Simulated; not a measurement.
# Relaxing antimony (A15)

Computed with DFT, LDA (PW92), plane waves (420 eV) with PAW, scalar-relativistic. (PAW data from PBE, frozen cores regenerated.)

k-point mesh 4×4×4, Fermi-Dirac smearing 0.1 eV, no spin polarisation. Cell and atoms relax.

Starting structure:

```yaml
crystal:
  lattice:
    - [6.01350, 0.00000, 0.00000]
    - [0.00000, 6.01350, 0.00000]
    - [0.00000, 0.00000, 6.01350]
  atoms:
    - { symbol: Sb, position: [0.00000, 0.00000, 0.00000] }
    - { symbol: Sb, position: [0.50000, 0.50000, 0.50000] }
    - { symbol: Sb, position: [0.25000, 0.00000, 0.50000] }
    - { symbol: Sb, position: [0.75000, 0.00000, 0.50000] }
    - { symbol: Sb, position: [0.50000, 0.25000, 0.00000] }
    - { symbol: Sb, position: [0.50000, 0.75000, 0.00000] }
    - { symbol: Sb, position: [0.00000, 0.50000, 0.25000] }
    - { symbol: Sb, position: [0.00000, 0.50000, 0.75000] }
```

The pressure at the start is -2.3 GPa. By how much does the volume change?

From 27.18 to 26.20 Å³ per atom, -3.6 %. The final cell has a = 5.940 Å.

How much energy does the relaxation gain?

7.2 meV per atom.

Cost: the run behind this (8 atoms in its input) needed 38 s of wall time on 2 threads (processor not recorded). The program was a development build.
